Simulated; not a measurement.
Below is a relaxed structure of Cd4Te3Se. The cell was found from a structure generator's guess, not taken from experiment.

The calculation used DFT PBE, scalar-relativistic, plane waves, PAW. Cutoff 420 eV, Γ-centred mesh, Gaussian smearing, no spin polarisation.

```
CELL_PARAMETERS angstrom
6.51514 0.00000 0.00000
0.00000 6.51514 0.00000
0.00000 0.00000 6.51514
ATOMIC_POSITIONS crystal
Cd 0.75871 0.75871 0.24129
Cd 0.75871 0.24129 0.75871
Cd 0.24129 0.75871 0.75871
Cd 0.24129 0.24129 0.24129
Te 0.00000 0.50000 0.50000
Te 0.50000 0.00000 0.50000
Te 0.50000 0.50000 0.00000
Se 0.00000 0.00000 0.00000
```

Formation energies are uncorrected and refer to the elements' standard structures at the same level.

Problem. Find its symmetry and describe it.

Solution. P-43m (No. 215), with Te and Se ordered on zinc blende sites. Conventional cell: a = 6.515 Å. Around Cd lie 1 Se at 2.72 Å and 3 Te at 2.86 Å; Te has 4 Cd at 2.86 Å; Se is surrounded by 4 Cd at 2.72 Å.

Problem. How far does it lie from the elements in energy?

Solution. −0.497 eV/atom. A negative formation energy is needed for stability but isn't enough: competing phases decide.

Problem. Is it a metal?

Solution. No, the gap on the 6×6×6 mesh is 0.48 eV.

The last run used a 6×6×6 mesh for its 8-atom cell and Gaussian smearing of 0.02 eV. Spin–orbit coupling, which can matter for Te, is left out. Kohn–Sham gaps at this level usually fall short of measured ones. The missing spin–orbit coupling can work the other way here. The reference forms of Se and Te are held partly by dispersion forces, which this level lacks. Symmetry constrained the relaxation, so the result can be a saddle point.

Wall time of the runs with 8 atoms in the input, where recorded: PBE single point, 29 s; PBE cell relaxation (2 runs), 3.3 to 5 min each. They ran on one thread of Intel Xeon at 2.5 GHz (Skylake/Cascade Lake). Launch command: `dft run input.yaml --threads 1 --pin off --max-ram 2560MiB --backend cpu --events-out ev --progress --plain --runs-dir out`. The times give a sense of scale, and aren't a controlled comparison. The hosts were shared, so the times are rough. The program was a development build.
